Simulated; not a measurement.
InP3 under strain — In-115 nuclear quadrupole resonance

Cell: a structure deposited in the COD, relaxed with PBE at fixed cell and then changed (z stretched by 2 %, ions relaxed).

```xyz
8
Lattice="3.7245 2.1503 3.3609 -3.7245 2.1503 3.3609 0.0000 -4.3007 3.3609" Properties=species:S:1:pos:R:3 pbc="T T T"
In    0.0000    0.0000    2.7412
In    0.0000    0.0000    7.3415
P     2.0587   -1.1886    6.1728
P     0.0000    2.3772    6.1728
P    -2.0587   -1.1886    6.1728
P    -2.0587    1.1886    3.9099
P     2.0587    1.1886    3.9099
P     0.0000   -2.3772    3.9099
```

Sites (sets of like atoms) are named by element and the number of their first atom in this list.

Level of theory: DFT, PBE, plane waves and PAW, scalar-relativistic, 420 eV cutoff, Γ-centred 9×9×9 k-points, Fermi–Dirac smearing 0.05 eV.

In-115: I = 9/2, Q = 772.0 mb (year-2017 value). Static lattice, zero field.

Problem. The simulated lines lie at 4.34, 8.67, 13.0, 17.3 MHz. What are |C_Q|, η and |V_zz| at In?

Solution. For I = 9/2 and η = 0 the lines are |C_Q|/24 times 1, 2, 3 and 4; η shifts the lowest up most. Here |C_Q| = 104 MHz, η = 0.00 and |V_zz| = 5.57 × 10²¹ V/m². The calculation gives V_zz positive; the lines don't show the sign. The site has 6 P at 2.65–2.92 Å.

An axis of threefold or higher order runs through In, so V_zz lies along it and η is zero.

With no gap above 0.1 eV, as in a metal, the gradients can converge slowly in k. Without spin–orbit coupling (the program notes it for In) the gradients can shift by some per cent, and by up to a factor of two, as the program warns.

The run behind this (8 atoms in its input) took 76 s (wall time) on one thread of Intel Xeon Platinum 8488C (Sapphire Rapids), with a peak memory of 0.76 GiB. Launch command: `dft run input.yaml --threads 1 --pin off --max-ram 3072MiB --backend cpu --events-out ev --progress --plain --runs-dir out`. The host was shared, so the time is rough. The program was a development build.
